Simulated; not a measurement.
A crystal relaxed with r2SCAN in a plane-wave code has space group I-42m (No. 121) and a = 5.473 Å, c = 10.864 Å.

| atom | site | x | y | z |
| --- | --- | --- | --- | --- |
| Xx | 2a | 0.0000 | 0.0000 | 0.0000 |
| As | 8i | 0.2217 | 0.2217 | 0.1152 |
| Al | 4d | 0.0000 | 0.5000 | 0.2500 |
| Al | 2b | 0.5000 | 0.5000 | 0.0000 |

The r2SCAN gap is direct at Γ: 1.37 eV. With HSE06 the gap is 1.67 eV and direct, at Γ. With PBE the gap is 1.05 eV and direct, at Γ. Meshes: r2SCAN 6×6×6, HSE06 4×4×4, PBE 6×6×6.

Problem. Which element is Xx?
A. Ga
B. Tl
C. In
D. B

Solution. D. Xx is B: Al3BAs4, ordered on the zincblende lattice (I-42m) with 8 atoms a cell. Around B lie 4 As at 2.12 Å; around As lie 1 B at 2.12 Å and 3 Al at 2.44–2.49 Å; around Al lie 4 As at 2.44 Å; around Al lie 4 As at 2.49 Å.

No spin polarisation. The prototype was imposed, so other structures may be more stable.

The runs are scalar-relativistic, without spin-orbit coupling.

The meshes of the hybrids are coarse, so their gaps aren't converged to the digits shown.

Cost: 6 timed runs behind this (inputs of 8 atoms) needed 10 s to 2.2 min of wall time each (median 35 s), on 4 threads of Arm Neoverse V2. For example: PBE band structure, 10 s; HSE06 single point, 2.2 min. The times give a sense of scale, and aren't a controlled comparison. The hosts were shared, and the program was a development build.
